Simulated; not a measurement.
# SrFBr: the cell at several levels of theory

One table from this session's results is given with a row withheld; the runs are named, their logs left out.

Code: an electronic-structure code. PAW datasets, plane waves, zero pressure. All values are calculated for a non-magnetic cell, which may be hypothetical.

## The cell

The sheet's in-plane cell has a = 3.544 Å, b = 3.544 Å (γ = 120.0°), and its outermost atoms lie 3.46 Å apart along the normal. Around Sr lie 3 Br at 2.68 Å and 3 F at 2.68 Å; around F lie 3 Sr at 2.68 Å; around Br lie 3 Sr at 2.68 Å.

As a file:

```cif
data_structure
_symmetry_space_group_name_H-M 'P 1'
_symmetry_Int_Tables_number 1
_cell_length_a 3.5443
_cell_length_b 3.5443
_cell_length_c 18.0000
_cell_angle_alpha 90.000
_cell_angle_beta 90.000
_cell_angle_gamma 120.000
_cell_volume 195.82
loop_
_atom_site_label
_atom_site_type_symbol
_atom_site_fract_x
_atom_site_fract_y
_atom_site_fract_z
_atom_site_occupancy
Sr1 Sr 0.33333 0.66667 0.50000 1
F1 F 0.66667 0.33333 0.59613 1
Br1 Br 0.66667 0.33333 0.40387 1
```
The sheet repeats along a and b alone.

The first run:

The input, input.yaml:

```yaml
crystal:
  lattice:
    - [3.54428298, 0.0, 0.0]
    - [-1.77214149, 3.0694390989, 0.0]
    - [0.0, 0.0, 18.0]
  atoms:
    - { symbol: Sr, position: [0.3333333333, 0.6666666667, 0.5] }
    - { symbol: F, position: [0.6666666667, 0.3333333333, 0.59612666] }
    - { symbol: Br, position: [0.6666666667, 0.3333333333, 0.40387334] }
  periodic: [true, true, false]
kpoints:
  mp_grid: { grid: [12, 12, 1] }
hamiltonian:
  xc: pbe
scf:
  occupations: { method: fermi_dirac, width: 0.02 }
relax:
  f_tol: 0.005
  cell: {}
output:
  write_density: true
  write_potential: true
  elf: true
  volumetric_format: npy
```

Command:

```console
> dft run input.yaml --threads 4 --pin off --max-ram 5529MiB --backend cpu --events-out ev --progress --plain --runs-dir out
```

Among the steps run: Relaxation with PBE; Relaxation with r2SCAN; Relaxation with PBEsol; LDA: cell and atoms; Relaxation with HSE06.

One table of the session follows, with a row left open; its other results are not shown here.

| level | a (Å) | area (Å²/atom) |
| --- | --- | --- |
| PBE | 3.991 | 4.597 |
| r2SCAN | 3.962 | 4.532 |
| PBEsol | ? | ? |
| LDA | 3.852 | 4.283 |
| HSE06 | 3.971 | 4.551 |

**Question.** Estimate the row for PBEsol.

The run gave: a (Å): 3.920; area (Å²/atom): 4.437. In the column «a (Å)» it lies between LDA (3.852) and r2SCAN (3.962).

The first relaxation changed the area by +26.8 % from the start. LDA gives the smallest cell and PBE the largest; they differ by 7.3 % in area, a mean of 3.6 % in length. The meshes differ: PBE 12×12×1, r2SCAN 6×6×1, PBEsol 6×6×1, LDA 6×6×1, HSE06 6×6×1.

Limits of these values: Warnings in the runs' records: xc potential rough in thin density, slab cell height set.

Wall-clock times with 3 atoms in the input: PBEsol relaxation, 7 s; LDA relaxation, 9 s; r2SCAN relaxation, 24 s; PBE relaxation, 39 s; HSE06 relaxation, 6.3 min. They ran on 4 threads of Arm Neoverse V2. The times give a sense of scale, and aren't a controlled comparison. The hosts were shared, and the program was a development build.
